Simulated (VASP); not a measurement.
# BeTe in VASP: notebook

Runs on BeTe. Level: PBE+D3(BJ). Tasks: single point.

Program: VASP 6.6.1. These are calculated values, not measurements. Logs are shortened: lines on timing, memory, paths and dates and some standing lists are left out, and cuts for length are marked.

### 1 The structure

The cell holds a slab with vacuum, 2 atoms: a = 4.009 Å, b = 4.009 Å, c = 28.000 Å, α = 90.00°, β = 90.00°, γ = 120.00°.

The cell was built by a generator and needn't be a form met in nature.

### 2 Single point, PBE+D3(BJ)

Contents of INCAR:

```
ALGO = Normal
DIPOL = 0.5 0.5 0.500
EDIFF = 1E-6
ENCUT = 520
GGA = PE
IDIPOL = 3
ISIF = 2
ISMEAR = 0
IVDW = 12
LASPH = True
LCHARG = False
LDIPOL = True
LREAL = False
LWAVE = False
NBANDS = 11
NELM = 80
PREC = Accurate
SIGMA = 0.02
```

Contents of KPOINTS:

```
k-points
0
Gamma
  9 9 1
```

Contents of POSCAR:

```
BeTe
1.0
    4.0086720956      0.0000000000      0.0000000000
   -2.0043360478      3.4716118702      0.0000000000
    0.0000000000      0.0000000000     28.0000000000
Be Te
1 1
Direct
    0.3333333333      0.6666666667      0.5000098938
    0.6666666667      0.3333333333      0.4999901062
```

Potentials or basis: VASP PAW PBE potentials, release 64 (Be, Te).

The run is started by

```bash
$ cat potpaw_PBE.64/Be/POTCAR potpaw_PBE.64/Te/POTCAR > POTCAR
$ mpirun -np 1 vasp_std > vasp.out
```

OUTCAR:

```text
EDIFF = 1E-6
   ENCUT = 520
   GGA = PE
   ISIF = 2
   ISMEAR = 0
   IVDW = 12
   LASPH = True
   LREAL = False
   NELM = 80
   PREC = Accurate
 IVDW          = 12

 ion  position               nearest neighbor table
   1  0.333  0.667  0.500-   2 2.31   2 2.31   2 2.31
   2  0.667  0.333  0.500-   1 2.31   1 2.31   1 2.31

  LATTYP: Found a hexagonal cell.
 ALAT       =     4.0086720956
 C/A-ratio  =     6.9848566638

  Lattice vectors:

 A1 = (   4.0086720956,   0.0000000000,   0.0000000000)
 A2 = (  -2.0043360478,   3.4716118702,   0.0000000000)
 A3 = (   0.0000000000,   0.0000000000,  28.0000000000)

Analysis of symmetry for initial positions (statically):
=====================================================================
 Subroutine PRICEL returns:
 Original cell was already a primitive cell.

 Routine SETGRP: Setting up the symmetry group for a
 hexagonal supercell.

 Subroutine GETGRP returns: Found  6 space group operations
 (whereof  6 operations were pure point group operations)
 out of a pool of 24 trial point group operations.

The static configuration has the point symmetry C_3v.

Analysis of symmetry for dynamics (positions and initial velocities):
=====================================================================
 Subroutine PRICEL returns:
 Original cell was already a primitive cell.

 Routine SETGRP: Setting up the symmetry group for a
 hexagonal supercell.

 Subroutine GETGRP returns: Found  6 space group operations
 (whereof  6 operations were pure point group operations)
 out of a pool of 24 trial point group operations.

The dynamic configuration has the point symmetry C_3v.

 Subroutine INISYM returns: Found  6 space group operations
 (whereof  6 operations are pure point group operations),
 and found     1 'primitive' translations

----------------------------------------------------------------------------------------

                                     Primitive cell

  volume of cell :     389.6635

  direct lattice vectors                    reciprocal lattice vectors
     4.008672096  0.000000000  0.000000000     0.249459167  0.144025317  0.000000000
    -2.004336048  3.471611870  0.000000000     0.000000000  0.288050634  0.000000000
     0.000000000  0.000000000 28.000000000     0.000000000  0.000000000  0.035714286

  length of vectors
     4.008672096  4.008672096 28.000000000     0.288050634  0.288050634  0.035714286

  position of ions in fractional coordinates (direct lattice)
     0.333333333  0.666666667  0.500009894
     0.666666667  0.333333333  0.499990106

  ion indices of the primitive-cell ions
   primitive index   ion index
                 1           1
                 2           2

----------------------------------------------------------------------------------------

 KPOINTS: k-points

Automatic generation of k-mesh.
 Grid dimensions read from file:
 generate k-points for:    9    9    1

 Generating k-lattice:

  Cartesian coordinates                     Fractional coordinates (reciprocal lattice)
     0.027717685  0.016002813  0.000000000     0.111111111 -0.000000000  0.000000000
     0.000000000  0.032005626  0.000000000     0.000000000  0.111111111  0.000000000
     0.000000000  0.000000000  0.035714286     0.000000000  0.000000000  1.000000000

  Length of vectors
     0.032005626  0.032005626  0.035714286

  Shift w.r.t. Gamma in fractional coordinates (k-lattice)
     0.000000000  0.000000000  0.000000000

 Subroutine IBZKPT returns following result:
 ===========================================

 Found     12 irreducible k-points:

 Following reciprocal coordinates:
            Coordinates               Weight
  0.000000  0.000000  0.000000      1.000000
  0.111111  0.000000  0.000000      6.000000
  0.222222  0.000000  0.000000      6.000000
  0.333333  0.000000  0.000000      6.000000
  0.444444  0.000000  0.000000      6.000000
  0.111111  0.111111  0.000000      6.000000
  0.222222  0.111111  0.000000     12.000000
  0.333333  0.111111  0.000000     12.000000
  0.444444  0.111111  0.000000      6.000000
  0.222222  0.222222  0.000000      6.000000
  0.333333  0.222222  0.000000     12.000000
  0.333333  0.333333  0.000000      2.000000
   k-points           NKPTS =     12   k-points in BZ     NKDIM =     12   number of bands    NBANDS=     11
   number of dos      NEDOS =    301   number of ions     NIONS =      2
   total plane-waves  NPLWV = 189000
   dimension x,y,z NGX =    30 NGY =   30 NGZ =  210
   dimension x,y,z NGXF=    60 NGYF=   60 NGZF=  420
   ions per type =               1   1
   NGX,Y,Z   is equivalent  to a cutoff of  12.44, 12.44, 12.47 a.u.
   NGXF,Y,Z  is equivalent  to a cutoff of  24.88, 24.88, 24.94 a.u.
 SYSTEM =  unknown system
   PREC   = accura    normal or accurate (medium, high low for compatibility)
   ISTART =      0    job   : 0-new  1-cont  2-samecut
   ICHARG =      2    charge: 1-file 2-atom 10-const
   ISPIN  =      1    spin polarized calculation?
   LNONCOLLINEAR =      F non collinear calculations
   LSORBIT =      F    spin-orbit coupling
   LASPH  =      T    aspherical Exc in radial PAW
   ENCUT  =  520.0 eV  38.22 Ry    6.18 a.u.   7.45  7.45 52.06*2*pi/ulx,y,z
   NELM   =     80;   NELMIN=  2; NELMDL= -5     # of ELM steps
   EDIFF  = 0.1E-05   stopping-criterion for ELM
   LREAL  =      F    real-space projection
   EDIFFG = 0.1E-04   stopping-criterion for IOM
   NSW    =      0    number of steps for IOM
   IBRION =     -1    ionic relax: 0-MD 1-quasi-New 2-CG
   NFREE  =      0    steps in history (QN), initial steepest desc. (CG)
   ISIF   =      2    stress and relaxation
   ISYM   =      2    0-nonsym 1-usesym 2-fastsym
   POTIM  = 0.5000    time-step for ionic-motion
   TEBEG  =    0.0;   TEEND  =   0.0 temperature during run
   PSTRESS=    0.0 pullay stress
   NELECT =       8.0000    total number of electrons
   NUPDOWN=      -1.0000    fix difference up-down
   EMIN   =  10.00;   EMAX   =-10.00  energy-range for DOS
   EFERMI =   0.00;   METHOD = LEGACY
   ISMEAR =     0;   SIGMA  =   0.02  broadening in eV -4-tet -1-fermi 0-gaus
   EFERMI_NEDOS =   21; number of points for ismear=-14 and -15
   IALGO  =     38    algorithm
   IMIX   =      4    mixing-type and parameters
     AMIX     =   0.40;   BMIX     =  1.00
     AMIX_MAG =   1.60;   BMIX_MAG =  1.00
  volume/ion in A,a.u.               =     194.83      1314.79
  Fermi-wavevector in a.u.,A,eV,Ry     =   0.448272  0.847111  2.734060  0.200948
  Thomas-Fermi vector in A             =   1.427660
   LORBIT       =      0    0 simple, 1 ext, 2 COOP (PROOUT), +10 PAW based schemes
   GGA     = PE    functional components
   LHFCALC =     F    Hartree Fock is set to
   AEXX    =    0.0000 exact exchange contribution
   IVDW    =    12    specifies the selected vdW correction
   LEPSILON=     F    determine dielectric tensor
   LRPA    =     F    only Hartree local field effects (RPA)
 non-spin polarized calculation
 Gauss-broadening in eV      SIGMA  =   0.02
  energy-cutoff  :      520.00
  volume of cell :      389.66
 maximum number of plane-waves:     10551
 NGX is ok and might be reduce to    30
   NGX = 15   NGY = 15   NGZ =105

 number of electron       8.0000000 magnetization

 dipolmoment           0.000000      0.000000     -0.000048 electrons x Angstroem

 Free energy of the ion-electron system (eV)
  ---------------------------------------------------
  ext. energy  EPLUGINS =         0.00000000
  ---------------------------------------------------
  free energy    TOTEN  =        -7.12824256 eV

  energy without entropy =       -7.12824256  energy(sigma->0) =       -7.12824256

 E-fermi :  -4.4396     XC(G=0):  -1.4934

 val. band max:       -4.5665716509   @ k =   0.3333   0.3333   0.0000
 cond. band min:      -1.5160459945   @ k =   0.3333   0.3333   0.0000
 fundamental gap:      3.0505256564
 Fermi energy:        -4.4396443847

 k-point     1 :       0.0000    0.0000    0.0000
  band No.  band energies     occupation
      1     -15.4357      2.00000
      2      -6.4340      2.00000
      3      -5.0027      2.00000
      4      -5.0027      2.00000
      5      -0.7046      0.00000
      6       0.2962      0.00000
      7       0.3489      0.00000
      8       0.3489      0.00000
      9       0.9315      0.00000
     10       1.1945      0.00000
     11       1.5990      0.00000

 k-point     2 :       0.1111    0.0000    0.0000
  band No.  band energies     occupation
      1     -15.3488      2.00000
      2      -6.3096      2.00000
      3      -5.7016      2.00000
      4      -5.2300      2.00000
      5      -0.4179      0.00000
      6       0.2797      0.00000
      7       0.8383      0.00000
      8       0.8492      0.00000
      9       1.0658      0.00000
     10       1.3493      0.00000
     11       1.7326      0.00000

 k-point     3 :       0.2222    0.0000    0.0000
  band No.  band energies     occupation
      1     -15.1081      2.00000
      2      -7.0104      2.00000
      3      -5.9523      2.00000
      4      -5.7016      2.00000
      5      -0.5681      0.00000
      6       0.6668      0.00000
      7       0.8254      0.00000
      8       1.6151      0.00000
      9       1.8058      0.00000
     10       2.1271      0.00000
     11       2.2691      0.00000
[... 99 lines left out ...]
 k-point    11 :       0.3333    0.2222    0.0000
  band No.  band energies     occupation
      1     -14.4263      2.00000
      2      -8.6566      2.00000
      3      -7.4985      2.00000
      4      -4.7326      2.00000
      5      -1.3673      0.00000
      6       1.1135      0.00000
      7       2.1255      0.00000
      8       2.7165      0.00000
      9       3.1121      0.00000
     10       3.9660      0.00000
     11       4.1091      0.00000

 k-point    12 :       0.3333    0.3333    0.0000
  band No.  band energies     occupation
      1     -14.3534      2.00000
      2      -8.5040      2.00000
      3      -8.0106      2.00000
      4      -4.5666      2.00000
      5      -1.5160      0.00000
      6       1.7473      0.00000
      7       2.2750      0.00000
      8       3.1895      0.00000
      9       3.3775      0.00000
     10       3.8213      0.00000
     11       4.6256      0.00000

------------------------ aborting loop because EDIFF is reached ----------------------------------------

 vacuum level on the upper side and lower side of the slab       (xc-potential included)        -0.007        -0.006

 Edisp (eV)   -0.28648

 E8    (eV) :    -0.1304

  FORCE on cell =-STRESS in cart. coord.  units (eV):
  Direction    XX          YY          ZZ          XY          YZ          ZX
  --------------------------------------------------------------------------------------
  -------------------------------------------------------------------------------------
  Total       0.06970     0.06970    -0.00157    -0.00000    -0.00000     0.00000
  in kB       0.28659     0.28659    -0.00645    -0.00000    -0.00000     0.00000
  external pressure =        0.19 kB  Pullay stress =        0.00 kB

 VOLUME and BASIS-vectors are now :
 -----------------------------------------------------------------------------
  energy-cutoff  :      520.00
  volume of cell :      389.66
      direct lattice vectors                 reciprocal lattice vectors
     4.008672096  0.000000000  0.000000000     0.249459167  0.144025317  0.000000000
    -2.004336048  3.471611870  0.000000000     0.000000000  0.288050634  0.000000000
     0.000000000  0.000000000 28.000000000     0.000000000  0.000000000  0.035714286

 POSITION                                       TOTAL-FORCE (eV/Angst)
 -----------------------------------------------------------------------------------
     -0.00000      2.31441     14.00028        -0.000000     -0.000000     -0.000098
      2.00434      1.15720     13.99972         0.000000      0.000000      0.000098
 -----------------------------------------------------------------------------------
    total drift:                                0.000000     -0.000000      0.000000

  FREE ENERGIE OF THE ION-ELECTRON SYSTEM (eV)
  ---------------------------------------------------
  free  energy   TOTEN  =        -7.4147212278 eV

  energy  without entropy=       -7.4147212278  energy(sigma->0) =       -7.41472123

 vacuum level on the upper side and lower side of the slab         1.161         1.162
```

Run time: 66 s. Hardware: 1 thread of Intel Xeon Platinum 8559C (Emerald Rapids), shared host; peak memory 0.47 GiB.

What came out:

- Free energy: -7.4147 eV
- Band gap on the k mesh: 3.05 eV, direct
- Dispersion energy per atom: -0.143 eV

Caveat: spin-orbit coupling is left out, which moves the levels of the heavy elements. As with any semilocal functional, this PBE gap is likely too small.

(Part 1 of 2 ends here.)
